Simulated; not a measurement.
**BaBr2 (MoSi2 type): other levels of theory at one geometry**

One table from this session's results is given with a row withheld; the runs are named, their logs left out.

Program: an electronic-structure code. Level of theory: DFT at several levels, plane waves, PAW. These are calculated values, not measurements.

9 further runs of the same task are left out: 2 that didn't finish, 7 set aside as unsound or not needed. Runs told in other sessions of the task aren't counted.

### The structure to begin with

It takes space group I4/mmm (No. 139, tetragonal). Conventional cell: a = 4.276 Å, b = 4.276 Å, c = 10.912 Å, α = 90.00°, β = 90.00°, γ = 90.00°. Ba (site symmetry 4/mmm) is surrounded by 10 Br at 3.46 to 3.78 Å. Br (site symmetry 4mm) has 5 Br at 3.35 to 3.69 Å and 5 Ba at 3.46 to 3.78 Å in its first shell of neighbours.

As a file:

```
CELL_PARAMETERS angstrom
-2.13777 2.13777 5.45588
2.13777 -2.13777 5.45588
2.13777 2.13777 -5.45588
ATOMIC_POSITIONS crystal
Ba 0.00000 0.00000 0.00000
Br 0.34672 0.34672 0.00000
Br 0.65328 0.65328 0.00000
```

An earlier run at PBE left this cell at 33.245 Å³/atom and -0.01 GPa (12×12×12 mesh), mesh gap 2.45 eV.

Levels to run: PBE+SOC; r²SCAN; PBEsol; LDA; HSE06. Hardware: 2 threads of Arm Neoverse V2, shared host.

The first run:

input.yaml reads:

```yaml
crystal:
  lattice:
    - [-2.1377739566, 2.1377739566, 5.4558805446]
    - [2.1377739566, -2.1377739566, 5.4558805446]
    - [2.1377739566, 2.1377739566, -5.4558805446]
  atoms:
    - { symbol: Ba, position: [0.0, 0.0, 0.0] }
    - { symbol: Br, position: [0.3467185099, 0.3467185099, 0.0] }
    - { symbol: Br, position: [0.6532814901, 0.6532814901, 0.0] }
basis:
  ecutwfc: 420
  ecutrho_ratio: 4
kpoints:
  mp_grid: { grid: [12, 12, 12] }
hamiltonian:
  xc: pbe
scf:
  occupations: { method: gaussian, width: 0.05 }
output:
  forces: true
  stress: true
  eigenvalues: true
  populations: true
  dos: { projected: true, de: 0.02 }
  write_density: true
  write_potential: true
  elf: true
  volumetric_format: npy
magnetization:
  noncollinear: true
  spin_orbit: true
```

Run with:

```console
$ dft run input.yaml --threads 2 --pin off --max-ram 2662MiB --backend cpu --events-out ev --progress --plain --runs-dir out
```

Steps of the session up to this table: PBE+SOC; r²SCAN; PBEsol; LDA; HSE06.

One table of the session follows, with a row left open; its other results are not shown here.

| level | gap on the mesh (eV) | pressure (GPa) |
| --- | --- | --- |
| PBE | 2.45 | 0.0 |
| LDA | 2.26 | -3.5 |
| PBEsol | 2.34 | -2.1 |
| PBE+SOC | 2.41 | 0.0 |
| r²SCAN | ? | ? |
| HSE06 | 3.51 | -0.5 |

Estimate the missing values for r²SCAN.

As computed: gap on the mesh (eV): 2.84; pressure (GPa): -0.5. In the column «gap on the mesh (eV)» it lies between PBE (2.45) and HSE06 (3.51).

The pressure runs from -3.5 GPa (LDA) to 0.0 GPa (PBE+SOC); a negative pressure means that level wants a smaller cell, a positive one a larger cell. The gap is widest with HSE06 (3.51 eV) and narrowest with LDA (2.26 eV). Total energies of different levels have different zeros and can't be compared.

To keep in mind: Warnings in the runs' records: stress exchange threshold loose, stress scf threshold loose.

Wall time of the runs with 3 atoms in the input: LDA single point, 9.8 s; PBEsol single point, 10 s; r2SCAN single point, 24 s; PBE single point, 48 s; HSE06 single point, 91 s; PBE single point with spin-orbit coupling, 1.7 min. They ran on 2 threads of Arm Neoverse V2. Each time covers all that its run computed. The machines were shared, so the times are rough. The program was a development build.
